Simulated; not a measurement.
SnS:

```xyz
2
Lattice="3.6632 0.0000 0.0000 0.0000 3.6632 0.0000 0.0000 0.0000 3.6632" Properties=species:S:1:pos:R:3 pbc="T T T"
Sn    0.0000    0.0000    0.0000
S     1.8316    1.8316    1.8316
```

The cell was built by a generator and needn't be a form met in nature.

| Quantity | Value |
| --- | --- |
| Program | unnamed code |
| Task | relaxation of cell and atoms |
| Functional | RPBE |
| Dispersion | D3(BJ) |
| Potentials or basis | built-in PAW |
| Cutoff | 420 eV (not typed: the program's choice for these potentials) |
| k mesh | 7 × 7 × 7 |
| Occupations | fermi-dirac, width 0.05 eV |
| Spin | no spin polarisation |

At the start: volume 24.58 Å³/atom.

**Question.** Where does the relaxation end?

**Answer.** It ends after 7 steps and the volume is 16.79 Å³/atom (-31.7 %); space group Pm-3m (No. 221, to 0.05 Å).

Step by step:
```csv
step,energy change (eV),largest force (eV/Å),volume (Å³)
1,0.0000,0.0000,49.16
2,-0.7043,0.0000,42.31
3,-1.1116,0.0000,36.13
4,-1.1532,0.0000,32.53
5,-1.1656,0.0000,33.72
6,-1.1658,0.0000,33.58
7,-1.1630,0.0000,33.58
```

Final structure:
```
Sn S
1.0
     3.22618    0.00000    0.00000
     0.00000    3.22618    0.00000
     0.00000    0.00000    3.22618
Sn S
1 1
Direct
  0.00000 0.00000 0.00000
  0.50000 0.50000 0.50000
```

Caveat: the volume moved by over 15 %; the plane-wave basis is chosen anew once the cell has moved, so the energies of steps on either side of that aren't comparable; pairwise dispersion overbinds metals, which lowers pressure and volume; the PAW data sets come from PBE, with cores solved anew for the run's functional, which leaves a small shift of forces and pressure.

The RPBE+D3(BJ) cell relaxation behind this (2 atoms in its input) took 4.6 s (wall time) on 2 threads of Arm Neoverse V1, with a peak memory of 0.31 GiB. The command was `dft run input.yaml --threads 2 --pin off --max-ram 5632MiB --backend cpu --events-out ev --progress --plain --runs-dir out`. The host was shared with other jobs. The program was a development build.
